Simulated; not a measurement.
Structures of RbTi3: which is lowest?

Plane-wave DFT with scalar-relativistic PAW potentials, cutoff 420 eV, Γ-centred meshes chosen by cell and gap, Gaussian smearing with energies taken to zero width. Every cell was relaxed (cell and atoms) in a run of its own, within the symmetry of its start. Functional: PBE.

Relaxed structures (starts from databases or built by putting these elements on another compound's sites):
A. Pm-3m, 4 atoms in the computed cell, a = 4.437 Å; sites (symmetry × multiplicity) Rb m-3m × 1, Ti 4/mm.m × 3; start: built
B. R-3c, 8 atoms in the computed cell, a = 7.344 Å, c = 11.939 Å; sites (symmetry × multiplicity) Rb -3. × 6, Ti .2 × 18; start: built

Q: Rank them by energy. Could pressure change the order?

A:
```csv
structure,group,E − E(lowest) (meV/atom),V (Å³/atom),gap on mesh (eV)
B,R-3c,0.0,23.24,0.00
A,Pm-3m,79,21.83,0.00
```

B is lowest, 79 meV/atom under A. A is denser by 1.40 Å³/atom, so pressure favours it: ΔE/ΔV, with ΔE in eV and 1 eV/Å³ = 160.2 GPa, gives about 9 GPa for equal enthalpy if both cells were rigid, a rough figure since the two compress differently. Other structures may lie lower than all of these, and vibrations aren't counted.

Of two timed runs behind this (PBE cell relaxation; inputs of 4 to 8 atoms), the shorter took 32 s of wall time and the longer 73 s, on one thread of Arm Neoverse V1 or Arm Neoverse V2. Launch command: `dft run input.yaml --threads 1 --pin off --max-ram 2560MiB --backend cpu --events-out ev --progress --plain --runs-dir out`. The hosts were shared with other jobs. The program was a development build.
